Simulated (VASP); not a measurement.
# In: convergence, density of states

In, I4/mmm (no. 139), 1 atom in the cell. PBE; PAW potentials In_d (PBE set). VASP 6.6.1.

Wanted: density of states by 0.5 eV bins within 8 %; centre of the states within 12 eV below the valence top within 0.03 eV; states at the Fermi level within 8 %.

What the run is for: density of states.

Centre of the states within 12 eV below the valence top: counted from the Fermi level.

POSCAR:
```
In
1.0
   -1.6254700000      1.6254700000      2.4737000000
    1.6254700000     -1.6254700000      2.4737000000
    1.6254700000      1.6254700000     -2.4737000000
In
1
Direct
    0.0000000000      0.0000000000      0.0000000000
```

The series start from Plane-wave cutoff (eV): 280; k-point mesh: 16 × 16 × 16; Energy points (NEDOS): 2001; Occupations for the DOS: ISMEAR=-5; Electronic threshold (eV): 1e-6; Precision mode (PREC): Accurate. Each series keeps the choices made before it, and each single choice may use up half of a tolerance. Times cover all steps of a run.

## Plane-wave cutoff (eV)

| Plane-wave cutoff (eV) | Density of states by 0.5 eV bins, largest deviation against the largest value | Centre of the states within 12 eV below the valence top (eV) | States at the Fermi level (states/eV/atom) | Time (s) |
|---|---|---|---|---|
| 190 | 0.3 % | -3.860 | 0.4047 | 18 |
| 240 | 0.43 % | -3.861 | 0.4042 | 31 |
| 280 | 0.075 % | -3.861 | 0.4042 | 32 |
| 310 | 0.045 % | -3.860 | 0.4043 | 40 |
| 380 | 0.015 % | -3.860 | 0.4043 | 43 |
| 480 (reference) | 0 % | -3.860 | 0.4043 | 43 |

## k-point mesh

| k-point mesh | Density of states by 0.5 eV bins, largest deviation against the largest value | Centre of the states within 12 eV below the valence top (eV) | States at the Fermi level (states/eV/atom) | Time (s) |
|---|---|---|---|---|
| 7 × 7 × 7 | 19 % | -3.792 | 0.4552 | 9.5 |
| 8 × 8 × 8 | 20 % | -3.823 | 0.4057 | 11 |
| 10 × 10 × 10 | 12 % | -3.828 | 0.3802 | 10 |
| 13 × 13 × 13 | 7.4 % | -3.847 | 0.3896 | 11 |
| 16 × 16 × 16 | 6.1 % | -3.860 | 0.4047 | 18 |
| 19 × 19 × 19 | 3.6 % | -3.861 | 0.4042 | 18 |
| 23 × 23 × 23 | 1.4 % | -3.865 | 0.4047 | 35 |
| 28 × 28 × 28 (reference) | 0 % | -3.867 | 0.4085 | 65 |

## Energy points (NEDOS)

| Energy points (NEDOS) | Density of states by 0.5 eV bins, largest deviation against the largest value | Centre of the states within 12 eV below the valence top (eV) | States at the Fermi level (states/eV/atom) | Time (s) |
|---|---|---|---|---|
| 301 | 0.35 % | -3.889 | 0.4044 | 26 |
| 501 | 0.12 % | -3.873 | 0.4034 | 21 |
| 1001 | 0.21 % | -3.861 | 0.4044 | 21 |
| 2001 | 0.075 % | -3.861 | 0.4042 | 18 |
| 4001 (reference) | 0 % | -3.862 | 0.4038 | 22 |

## Occupations for the DOS

| Occupations for the DOS | Density of states by 0.5 eV bins, largest deviation against the largest value | Centre of the states within 12 eV below the valence top (eV) | States at the Fermi level (states/eV/atom) | Time (s) |
|---|---|---|---|---|
| ISMEAR=-5 | 0 % | -3.873 | 0.4034 | 21 |
| ISMEAR=-4 | 0 % | -3.873 | 0.4034 | 20 |
| ISMEAR=0 SIGMA=0.05 | 12 % | -3.841 | 0.5038 | 17 |
| ISMEAR=0 SIGMA=0.1 | 10 % | -3.851 | 0.456 | 15 |
| ISMEAR=-15 SIGMA=0.025 | 0.015 % | -3.874 | 0.4034 | 23 |
| ISMEAR=1 SIGMA=0.1 | 12 % | -3.871 | 0.5083 | 17 |

## Electronic threshold (eV)

| Electronic threshold (eV) | Density of states by 0.5 eV bins, largest deviation against the largest value | Centre of the states within 12 eV below the valence top (eV) | States at the Fermi level (states/eV/atom) | Time (s) |
|---|---|---|---|---|
| 0.001 | 0.015 % | -3.874 | 0.4034 | 20 |
| 0.0001 | 0.015 % | -3.873 | 0.4034 | 20 |
| 1e-5 | 0.015 % | -3.873 | 0.4034 | 18 |
| 1e-6 (reference) | 0 % | -3.873 | 0.4034 | 21 |

## Precision mode (PREC)

| Precision mode (PREC) | Density of states by 0.5 eV bins, largest deviation against the largest value | Centre of the states within 12 eV below the valence top (eV) | States at the Fermi level (states/eV/atom) | Time (s) |
|---|---|---|---|---|
| Normal | 0.03 % | -3.874 | 0.4034 | 17 |
| Accurate (reference) | 0 % | -3.874 | 0.4034 | 20 |

## Question

The rows run from the loosest to the tightest (no order: occupations for the DOS). For each series: choose the loosest value from which every tighter one stays within half of the tolerance; where there is no order, keep the first row unless others stay within half of the tolerance and take at least 30 % less time, and then take the fastest.

## Answer

- Plane-wave cutoff (eV): 190
- k-point mesh: 19 × 19 × 19
- Energy points (NEDOS): 501
- Occupations for the DOS: ISMEAR=-5
- Electronic threshold (eV): 0.001
- Precision mode (PREC): Normal

## All choices together

| Input | Density of states by 0.5 eV bins, largest deviation against the largest value | Centre of the states within 12 eV below the valence top (eV) | States at the Fermi level (states/eV/atom) | Time (s) |
|---|---|---|---|---|
| the program's defaults in the DOS step but for cutoff and precision (naive) | 104 % | -3.882 | 0.7525 | 17 |
| chosen settings | 3.6 % | -3.874 | 0.4034 | 17 |
| reference settings throughout | 0 % | -3.868 | 0.408 | 130 |

The tolerance is met.

## The input

INCAR.step1:
```
SYSTEM = In
  GGA = PE
  ISMEAR = 1
  SIGMA = 0.1
  LWAVE = .False.
  LCHARG = .True.
  NBANDS = 20
  PREC = Normal
  LASPH = .True.
  LREAL = .False.
  ALGO = Normal
  EDIFF = 0.001
  NELM = 120
  GGA_COMPAT = .False.
  ENCUT = 190
  KPAR = 2
```

INCAR.step2, as INCAR.step1 but for:
```
- ISMEAR = 1
- SIGMA = 0.1
- LCHARG = .True.
+ ISMEAR = -5
+ LCHARG = .False.
+ NEDOS = 501
+ LORBIT = 11
+ EMIN = -6.518
+ EMAX = 15.482
+ ICHARG = 11
```

KPOINTS.step1:
```
k-points
0
Gamma
  13 13 13
```

KPOINTS.step2:
```
Automatic mesh
0
Gamma
  19 19 19
  0 0 0
```

Commands (each step's output is kept before the next begins):
```
cat potpaw_PBE.64/In_d/POTCAR > POTCAR
cp INCAR.step1 INCAR
cp KPOINTS.step1 KPOINTS
mpirun -np 2 vasp_std > vasp.out
cp INCAR.step2 INCAR
cp KPOINTS.step2 KPOINTS
mpirun -np 2 vasp_std > vasp.out
```

The chosen input took VASP 6.6.1 17 s on 2 cores (Intel Xeon Platinum 8488C (Sapphire Rapids)), a shared host.

## An input that fails: tetrahedra on too few k points

VASP's message: IBZKPT: tetrahedron method fails for NKPT<4. NKPT = 1.

k mesh: 16 × 16 × 16 becomes 1 × 1 × 1.

Changes against the starting input:
```
(step 2)
- NELM = 120
- KPAR = 2
+ NELM = 52
```
